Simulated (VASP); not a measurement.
GeSe2:

```
CELL_PARAMETERS angstrom
3.74261 0.00000 0.00000
-1.87131 3.24120 0.00000
0.00000 0.00000 6.14616
ATOMIC_POSITIONS crystal
Ge 0.00000 0.00000 0.00000
Se 0.33333 0.66667 0.23774
Se 0.66667 0.33333 0.76226
```

The cell was built by a generator and needn't be a form met in nature.

The cell isn't the ideal one: biaxial_xy strain +4.0%.

Base run:

| Item | Value |
| --- | --- |
| Program | VASP 6.6.1 |
| Functional | PBE |
| Potentials or basis | VASP PAW PBE potentials, release 64 (Ge_d, Se) |
| Cutoff | 520 eV |
| k mesh | 12 × 12 × 4 |
| Occupations | fermi-dirac, width 0.02 eV |
| Spin | no spin polarisation |

Its results: band gap on the k mesh none (metal or under the smearing width); pressure -1.1 GPa; largest force 0.233 eV/Å.

Task: The run is repeated on the same cell with these changes: functional from PBE to r2SCAN; further incar settings from ALGO = Normal; EDIFF = 1e-06; NBANDS = 20 to ALGO = Normal; EDIFF = 1e-07; NBANDS = 20. What comes out?

Result: Band gap on the k mesh 0.21 eV, indirect (least direct gap 0.59 eV); pressure -3.3 GPa; largest force 0.034 eV/Å.

Caveats: this functional lacks dispersion, which binds the layers, so the pressure and a relaxed spacing across them are unreliable (some runs); the PAW data sets were made with another functional, which shifts forces and pressure a little (some runs).

A k mesh can miss the band edges.

Wall times with 3 atoms in the input: PBE single point, 63 s; r2SCAN single point, 5 min. They ran on one MPI rank of Intel Xeon Platinum 8488C (Sapphire Rapids). Launch command: `mpirun -np 1 vasp_std > vasp.out`. The times give a sense of scale, and aren't a controlled comparison. The hosts were shared with other jobs.
